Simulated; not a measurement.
A trial cell of Sr2B3, before relaxation:

```
CELL_PARAMETERS angstrom
3.76085 0.00000 0.00000
0.00000 3.76085 0.00000
0.00000 0.00000 6.01644
ATOMIC_POSITIONS crystal
Sr 0.00000 0.50000 0.64641
Sr 0.50000 0.00000 0.35359
B 0.50000 0.50000 0.50000
B 0.00000 0.00000 0.50000
B 0.50000 0.50000 0.00000
```

All numbers below come from DFT PBE, scalar-relativistic, plane waves, PAW. Cutoff 420 eV, Gaussian smearing, Γ-centred meshes. Cell and atoms relax first on a coarse mesh and then on a finer one. In between, the cell is made exact in the group found at 0.06 Å. In metals the finer mesh still leaves noise of several meV/atom or more. The steps can't lower the symmetry of their start. No spin polarisation.

A guess keeps its type if space group and coordination stay and the shape of the cell changes little (axis ratios within about 15 %, angles within 6°); the volume may change.

Problem. Does it keep its structure type, or change into something else?

Solution. It doesn't keep its type. The symmetry stays P-4m2 (No. 115). The volume per atom grows by 9.6 %, from 17.0 to 18.6 Å³. The shortest distance goes from 2.08 Å (Sr–B) to 2.24 Å (B–B). The ratio c/a of the conventional cell changes by a factor of 1.84. Counting neighbours within 15 % of an atom's shortest distance, the start has B 4/6, Sr 4 and the end B 4, Sr 6. In detail, at the end Sr is surrounded by 2 B at 2.71 Å, 4 B at 2.93 Å and 4 Sr at 3.16 Å; B on its first site is surrounded by 4 B at 2.24 Å and 4 Sr at 2.93 Å; B on its second site has 4 B at 2.24 Å and 4 Sr at 2.93 Å; 1 more site not described.

```yaml
crystal:
  lattice:
    - [3.16254, 0.00000, 0.00000]
    - [0.00000, 3.16254, 0.00000]
    - [0.00000, 0.00000, 9.32140]
  atoms:
    - { symbol: Sr, position: [0.00000, 0.50000, 0.76411] }
    - { symbol: Sr, position: [0.50000, 0.00000, 0.23589] }
    - { symbol: B, position: [0.50000, 0.50000, 0.50000] }
    - { symbol: B, position: [0.00000, 0.00000, 0.50000] }
    - { symbol: B, position: [0.50000, 0.50000, 0.00000] }
```

The last run used a 12×12×4 mesh (in the run's order of axes) for its 5-atom cell and Gaussian smearing of 0.10 eV. The cell is a metal run without spin; a magnetic state may lie lower. A structure relaxed within its symmetry needn't be a true minimum. Another cell of Sr2B3 relaxed alike, in P-4m2, lies 1.20 eV/atom lower, so this cell isn't the stable form at this level.

In counts of neighbours, a slash parts the counts of unlike sites.

Wall times with 5 atoms in the input, where recorded: PBE single point, 3.3 s; PBE cell relaxation (4 runs), 25 s to 2 min each. They ran on one thread of Intel Xeon Platinum 8259CL (Skylake/Cascade Lake). Launch command: `dft run input.yaml --threads 1 --pin off --max-ram 2560MiB --backend cpu --events-out ev --progress --plain --runs-dir out`. This isn't a like-for-like benchmark. The hosts were shared with other jobs. The program was a development build.
